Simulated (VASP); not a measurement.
# AlIn3As4 (Amm2) in VASP: band structure with PBEsol

Aim: the band structure of AlIn3As4 with PBEsol.

Program: VASP 6.6.1. These are calculated values, not measurements. Logs are shortened: lines on timing, memory, paths and dates and some standing lists are left out, and cuts for length are marked.

**1. The structure**

Symmetry: Amm2, No. 38, orthorhombic system. Conventional cell: a = 4.231 Å, b = 8.464 Å, c = 11.972 Å, α = 90.00°, β = 90.00°, γ = 90.00°. Al (site symmetry mm2) is surrounded by 4 As at 2.49 to 2.52 Å. In (site symmetry m) is surrounded by 4 As at 2.60 to 2.65 Å. In (site symmetry mm2) has 4 As at 2.60 to 2.62 Å as nearest neighbours. As (site symmetry mm2) has 2 Al at 2.52 Å and 2 In at 2.65 Å as nearest neighbours. As (site symmetry m) has 1 Al at 2.49 Å and 3 In at 2.62 to 2.63 Å as nearest neighbours. Around As (site symmetry mm2) lie 4 In at 2.60 Å.

The cell was built by a generator and needn't be a form met in nature.

**2. Band structure, PBEsol**

Input file INCAR:

```
PREC     = Accurate       # precision mode
ENCUT    = 520            # plane-wave cutoff, eV
EDIFF    = 1E-6           # SCF threshold, eV
ISMEAR   = 0              # smearing method
SIGMA    = 0.03           # smearing width, eV
LREAL    = F              # projectors in reciprocal space
LASPH    = T              # aspherical terms in the spheres
NELM     = 80             # most SCF steps
ALGO     = Fast           # electronic algorithm
ISIF     = 2              # what is computed and relaxed
LWAVE    = F              # write WAVECAR
LCHARG   = F              # write CHGCAR
GGA      = PS             # functional
NBANDS   = 76             # bands
ICORELEVEL= 1            
KPAR     = 4
```

Input file KPOINTS:

```
Automatic mesh
0
Gamma
  6 6 6
```

Input file POSCAR:

```
AlIn3As4                                
1.0
   -5.9844063227      0.0002174251      5.9861325039
   -5.9841888977     -5.9841888977      0.0000000000
    0.0002174251     -5.9844063227      5.9861325039
  Al              In              As            
     2     6     8
Direct
     0.0002936624154728    0.4997063375845272    0.0002936624154728
     0.0002936624154728    0.9997063375845272    0.0002936624154728
     0.0014652231448977    0.4998782877517272    0.4987782013516551
     0.0014652231448977    0.9998782877517272    0.4987782013516551
     0.4987782013516551    0.4998782877517272    0.0014652231448977
     0.4987782013516551    0.9998782877517272    0.0014652231448977
     0.4991619042385196    0.5008380957614804    0.4991619042385196
     0.4991619042385196    0.0008380957614804    0.4991619042385196
     0.1149958168444769    0.1350041831555231    0.1149958168444769
     0.1149958168444769    0.6350041831555231    0.1149958168444769
     0.1198115017744428    0.1198462972365562    0.6404959037524449
     0.1198115017744428    0.6198462972365562    0.6404959037524449
     0.6404959037524449    0.1198462972365562    0.1198115017744428
     0.6404959037524449    0.6198462972365562    0.1198115017744428
     0.6249977864780973    0.1250022135219027    0.6249977864780973
     0.6249977864780973    0.6250022135219027    0.6249977864780973
```

Input file KPOINTS_OPT:

```
explicit points
6
Reciprocal
 0.0000000000  0.0000000000  0.0000000000 1
 0.3750000000  0.3750000000  0.7500000000 1
 0.5000000000  0.5000000000  0.5000000000 1
 0.6250000000  0.2500000000  0.6250000000 1
 0.5000000000  0.2500000000  0.7500000000 1
 0.5000000000  0.0000000000  0.5000000000 1
```

Potentials or basis: VASP PAW PBE potentials, release 64 (Al, In_d, As).

The run is started by

```console
$ cat potpaw_PBE.64/Al/POTCAR potpaw_PBE.64/In_d/POTCAR potpaw_PBE.64/As/POTCAR > POTCAR
$ mpirun -np 4 vasp_std > vasp.out
```

OUTCAR:

```text
PREC = Accurate
   ENCUT = 520
   EDIFF = 1E-6
   ISMEAR = 0
   LREAL = F
   LASPH = T
   NELM = 80
   ISIF = 2
   GGA = PS

 ion  position               nearest neighbor table
   1  0.000  0.500  0.000-  14 2.49  12 2.49  10 2.52   9 2.52
   2  0.000  1.000  0.000-  13 2.49  11 2.49   9 2.52  10 2.52
   3  0.001  0.500  0.499-  16 2.60  12 2.63  11 2.63  10 2.65
   4  0.001  1.000  0.499-  15 2.60  11 2.63  12 2.63   9 2.65
   5  0.499  0.500  0.001-  16 2.60  14 2.63  13 2.63  10 2.65
   6  0.499  1.000  0.001-  15 2.60  13 2.63  14 2.63   9 2.65
[... 8 lines left out ...]
  15  0.625  0.125  0.625-   8 2.60   7 2.60   4 2.60   6 2.60
  16  0.625  0.625  0.625-   7 2.60   8 2.60   3 2.60   5 2.60

  LATTYP: Found a body centered orthorhombic cell.
 ALAT       =     8.4629210989
 B/A-ratio  =     1.0000726665
 C/A-ratio  =     1.4146728851

  Lattice vectors:

 A1 = (   0.0002174250,  -5.9844063228,  -5.9861325039)
 A2 = (  -0.0002174251,   5.9844063227,  -5.9861325039)
 A3 = (   5.9844063228,  -0.0002174250,   5.9861325039)

Analysis of symmetry for initial positions (statically):
=====================================================================
 Subroutine PRICEL returns following result:

  LATTYP: Found a base centered orthorhombic cell.
 ALAT       =     8.4635360698
 B/A-ratio  =     1.4145700933
 C/A-ratio  =     0.4999636694

  Lattice vectors:

 A1 = (   2.9923118738,  -2.9923118740,  -5.9861325039)
 A2 = (   2.9923118739,  -2.9923118739,   5.9861325039)
 A3 = (  -2.9920944488,  -2.9920944488,   0.0000000000)

   2 primitive cells build up your supercell.

 Routine SETGRP: Setting up the symmetry group for a
 body centered orthorhombic supercell.

 Subroutine GETGRP returns: Found  4 space group operations
 (whereof  4 operations were pure point group operations)
 out of a pool of  8 trial point group operations.

The static configuration has the point symmetry C_2v.

Analysis of symmetry for dynamics (positions and initial velocities):
=====================================================================
 Subroutine PRICEL returns following result:

  LATTYP: Found a base centered orthorhombic cell.
 ALAT       =     8.4635360698
 B/A-ratio  =     1.4145700933
 C/A-ratio  =     0.4999636694

  Lattice vectors:

 A1 = (   2.9923118738,  -2.9923118740,  -5.9861325039)
 A2 = (   2.9923118739,  -2.9923118739,   5.9861325039)
 A3 = (  -2.9920944488,  -2.9920944488,   0.0000000000)

   2 primitive cells build up your supercell.

 Routine SETGRP: Setting up the symmetry group for a
 body centered orthorhombic supercell.

 Subroutine GETGRP returns: Found  4 space group operations
 (whereof  4 operations were pure point group operations)
 out of a pool of  8 trial point group operations.

The dynamic configuration has the point symmetry C_2v.

 Subroutine INISYM returns: Found  4 space group operations
 (whereof  4 operations are pure point group operations),
 and found     2 'primitive' translations

----------------------------------------------------------------------------------------

                                     Primitive cell

  volume of cell :     214.3821

  direct lattice vectors                    reciprocal lattice vectors
     2.992311874 -2.992311874 -5.986132504     0.083547441 -0.083547441 -0.083526384
     2.992311874 -2.992311874  5.986132504     0.083547441 -0.083547441  0.083526384
    -2.992094449 -2.992094449  0.000000000    -0.167107024 -0.167107024  0.000000000

  length of vectors
     7.330869188  7.330869188  4.231460549     0.144696256  0.144696256  0.236325020

[... 52 lines left out ...]
  0.500000  0.000000  0.000000      2.000000
  0.000000  0.166667  0.000000      4.000000
  0.166667  0.166667  0.000000      4.000000
[... 16 lines left out ...]
  0.500000  0.000000  0.166667      4.000000
 -0.333333  0.000000  0.166667      4.000000
 [... further k-points ...]
   k-points           NKPTS =     46   k-points in BZ     NKDIM =     46   number of bands    NBANDS=     76
   number of dos      NEDOS =    301   number of ions     NIONS =     16
   total plane-waves  NPLWV = 262144
   dimension x,y,z NGX =    64 NGY =   64 NGZ =   64
   dimension x,y,z NGXF=   128 NGYF=  128 NGZF=  128
   ions per type =               2   6   8
   NGX,Y,Z   is equivalent  to a cutoff of  12.57, 12.57, 12.57 a.u.
   NGXF,Y,Z  is equivalent  to a cutoff of  25.14, 25.14, 25.14 a.u.
 SYSTEM =  unknown system
   PREC   = accura    normal or accurate (medium, high low for compatibility)
   ISTART =      0    job   : 0-new  1-cont  2-samecut
   ICHARG =      2    charge: 1-file 2-atom 10-const
   ISPIN  =      1    spin polarized calculation?
   LNONCOLLINEAR =      F non collinear calculations
   LSORBIT =      F    spin-orbit coupling
   LASPH  =      T    aspherical Exc in radial PAW
   ENCUT  =  520.0 eV  38.22 Ry    6.18 a.u.  15.74 15.74 15.74*2*pi/ulx,y,z
   NELM   =     80;   NELMIN=  2; NELMDL= -5     # of ELM steps
   EDIFF  = 0.1E-05   stopping-criterion for ELM
   LREAL  =      F    real-space projection
   EDIFFG = 0.1E-04   stopping-criterion for IOM
   NSW    =      0    number of steps for IOM
   IBRION =     -1    ionic relax: 0-MD 1-quasi-New 2-CG
   NFREE  =      0    steps in history (QN), initial steepest desc. (CG)
   ISIF   =      2    stress and relaxation
   ISYM   =      2    0-nonsym 1-usesym 2-fastsym
   POTIM  = 0.5000    time-step for ionic-motion
   TEBEG  =    0.0;   TEEND  =   0.0 temperature during run
   PSTRESS=    0.0 pullay stress
   NELECT =     124.0000    total number of electrons
   NUPDOWN=      -1.0000    fix difference up-down
   EMIN   =  10.00;   EMAX   =-10.00  energy-range for DOS
   EFERMI =   0.00;   METHOD = LEGACY
   ISMEAR =     0;   SIGMA  =   0.03  broadening in eV -4-tet -1-fermi 0-gaus
   EFERMI_NEDOS =   21; number of points for ismear=-14 and -15
   IALGO  =     68    algorithm
   IMIX   =      4    mixing-type and parameters
     AMIX     =   0.40;   BMIX     =  1.00
     AMIX_MAG =   1.60;   BMIX_MAG =  1.00
  volume/ion in A,a.u.               =      26.80       180.84
  Fermi-wavevector in a.u.,A,eV,Ry     =   1.082620  2.045854 15.946916  1.172065
  Thomas-Fermi vector in A             =   2.218666
   LORBIT       =      0    0 simple, 1 ext, 2 COOP (PROOUT), +10 PAW based schemes
   GGA     = PS    functional components
   LHFCALC =     F    Hartree Fock is set to
   AEXX    =    0.0000 exact exchange contribution
   IVDW    =     0    specifies the selected vdW correction
   LEPSILON=     F    determine dielectric tensor
   LRPA    =     F    only Hartree local field effects (RPA)
 non-spin polarized calculation
 RMM-DIIS sequential band-by-band and
 Gauss-broadening in eV      SIGMA  =   0.03
  energy-cutoff  :      520.00
  volume of cell :      428.76
 maximum number of plane-waves:     11618
   NGX = 31   NGY = 31   NGZ = 31

 number of electron     123.9999997 magnetization

 Free energy of the ion-electron system (eV)
  ---------------------------------------------------
  ext. energy  EPLUGINS =         0.00000000
  ---------------------------------------------------
  free energy    TOTEN  =       -70.85176235 eV

  energy without entropy =      -70.85170090  energy(sigma->0) =      -70.85173162

 the core state eigenenergies are
   1-  1s  -1502.1824  2s    -99.3249  2p    -60.7878
   2-  1s  -1502.1824  2s    -99.3249  2p    -60.7878
   3-  1s -27739.3192  2s  -4145.8400  2p  -3719.8219  3s   -779.7573  3p   -640.3118
       3d   -423.9851  4s   -111.0135  4p    -69.4830
   4-  1s -27739.3192  2s  -4145.8400  2p  -3719.8219  3s   -779.7573  3p   -640.3118
       3d   -423.9851  4s   -111.0135  4p    -69.4830
   5-  1s -27739.3192  2s  -4145.8400  2p  -3719.8219  3s   -779.7573  3p   -640.3118
       3d   -423.9851  4s   -111.0135  4p    -69.4830
   6-  1s -27739.3192  2s  -4145.8400  2p  -3719.8219  3s   -779.7573  3p   -640.3118
       3d   -423.9851  4s   -111.0135  4p    -69.4830
   7-  1s -27739.2544  2s  -4145.7804  2p  -3719.7617  3s   -779.7007  3p   -640.2553
       3d   -423.9284  4s   -110.9624  4p    -69.4325
   8-  1s -27739.2544  2s  -4145.7804  2p  -3719.7617  3s   -779.7007  3p   -640.2553
       3d   -423.9284  4s   -110.9624  4p    -69.4325
   9-  1s -11707.6684  2s  -1476.2447  2p  -1293.0718  3s   -180.1833  3p   -123.5619
       3d    -30.5863
  10-  1s -11707.6684  2s  -1476.2447  2p  -1293.0718  3s   -180.1833  3p   -123.5619
       3d    -30.5863
  11-  1s -11707.5473  2s  -1476.1328  2p  -1292.9586  3s   -180.0911  3p   -123.4706
       3d    -30.4979
  12-  1s -11707.5473  2s  -1476.1328  2p  -1292.9586  3s   -180.0911  3p   -123.4706
       3d    -30.4979
  13-  1s -11707.5473  2s  -1476.1328  2p  -1292.9586  3s   -180.0911  3p   -123.4706
       3d    -30.4979
  14-  1s -11707.5473  2s  -1476.1328  2p  -1292.9586  3s   -180.0911  3p   -123.4706
       3d    -30.4979
  15-  1s -11707.4312  2s  -1476.0244  2p  -1292.8491  3s   -179.9999  3p   -123.3801
       3d    -30.4100
  16-  1s -11707.4312  2s  -1476.0244  2p  -1292.8491  3s   -179.9999  3p   -123.3801
       3d    -30.4100

 E-fermi :   4.1993     XC(G=0):  -9.2097

 val. band max:        4.1702976705   @ k =   0.0000   0.0000   0.0000
 cond. band min:       4.2283524676   @ k =   0.0000   0.0000   0.0000
 fundamental gap:      0.0580547971
 Fermi energy:         4.1993250882

 k-point     1 :       0.0000    0.0000    0.0000
  band No.  band energies     occupation
      1     -10.2764      2.00000
      2     -10.2722      2.00000
      3     -10.2245      2.00000
      4     -10.2047      2.00000
      5     -10.1737      2.00000
      6     -10.1612      2.00000
[... 1837 lines left out ...]
     73       8.0952      0.00000
     74       8.1973      0.00000

 [... further k-points ...]

 [bands above 74 left out]

------------------------ aborting loop because EDIFF is reached ----------------------------------------

  FORCE on cell =-STRESS in cart. coord.  units (eV):
  Direction    XX          YY          ZZ          XY          YZ          ZX
  --------------------------------------------------------------------------------------
  -------------------------------------------------------------------------------------
  Total        0.0230603      0.0230603      0.0216097     -0.0134399      0.0000000      0.0000000
  in kB        0.0861701      0.0861701      0.0807499     -0.0502214      0.0000000      0.0000000
  external PRESSURE =       0.0843634 kB  Pullay stress =       0.0000000 kB

 VOLUME and BASIS-vectors are now :
 -----------------------------------------------------------------------------
  energy-cutoff  :      520.00
  volume of cell :      428.76
      direct lattice vectors                 reciprocal lattice vectors
    -5.984406323  0.000217425  5.986132504    -0.083547441  0.083547441  0.083526384
    -5.984188898 -5.984188898  0.000000000    -0.083553512 -0.083553512 -0.083526384
     0.000217425 -5.984406323  5.986132504     0.083547441 -0.083547441  0.083526384

 POSITION                                       TOTAL-FORCE (eV/Angst)
 -----------------------------------------------------------------------------------
     -2.99209     -2.99209      0.00352         0.000000      0.000000      0.001088
     -5.98419     -5.98419      0.00352         0.000000      0.000000      0.001088
     -3.00003     -5.97626      2.99452        -0.000076      0.000076     -0.001033
     -5.99212     -8.96835      2.99452        -0.000076      0.000076     -0.001033
     -5.97626     -3.00003      2.99452         0.000076     -0.000076     -0.001033
     -8.96835     -5.99212      2.99452         0.000076     -0.000076     -0.001033
[... 8 lines left out ...]
     -4.48814     -4.48814      7.48264         0.000000      0.000000      0.003032
     -7.48024     -7.48024      7.48264         0.000000      0.000000      0.003032
 -----------------------------------------------------------------------------------
    total drift:                               -0.000002     -0.000001      0.000053

  FREE ENERGIE OF THE ION-ELECTRON SYSTEM (eV)
  ---------------------------------------------------
  free  energy   TOTEN  =       -70.8517623478 eV

  energy  without entropy=      -70.8517008962  energy(sigma->0) =      -70.85173162
```

It took 10 min on 4 MPI ranks of Intel Xeon 6975P-C (Granite Rapids), shared host; peak memory 1.8 GiB.

Results:

```yaml
Free_energy: -70.8518 eV
Pressure: 0.0 GPa
Largest_force: 0.004 eV/Å
Band_gap_on_the_k_mesh: 0.06 eV
Band_gap_along_the_path: 0.06 eV
```

Forces on the atoms (eV/Å):
```
Al   0.000  0.000  0.001
Al   0.000  0.000  0.001
In   0.000  0.000 -0.001
In   0.000  0.000 -0.001
In   0.000  0.000 -0.001
In   0.000  0.000 -0.001
In   0.000  0.000  0.001
In   0.000  0.000  0.001
As   0.000  0.000  0.003
As   0.000  0.000  0.003
As   0.002 -0.002 -0.003
As   0.002 -0.002 -0.003
As  -0.002  0.002 -0.003
As  -0.002  0.002 -0.003
As   0.000  0.000  0.003
As   0.000  0.000  0.003
```

Core levels (eV, on the scale of the bands):
```
atom                                                                                     levels
1 Al                                                             1s -1502.2, 2s -99.3, 2p -60.8
2 Al                                                             1s -1502.2, 2s -99.3, 2p -60.8
3 In  1s -27739.3, 2s -4145.8, 2p -3719.8, 3s -779.8, 3p -640.3, 3d -424.0, 4s -111.0, 4p -69.5
4 In  1s -27739.3, 2s -4145.8, 2p -3719.8, 3s -779.8, 3p -640.3, 3d -424.0, 4s -111.0, 4p -69.5
5 In  1s -27739.3, 2s -4145.8, 2p -3719.8, 3s -779.8, 3p -640.3, 3d -424.0, 4s -111.0, 4p -69.5
6 In  1s -27739.3, 2s -4145.8, 2p -3719.8, 3s -779.8, 3p -640.3, 3d -424.0, 4s -111.0, 4p -69.5
```

Caveat: the PAW data sets were made with another functional, which shifts forces and pressure a little; spin-orbit coupling is left out, which moves the levels of the heavy elements.
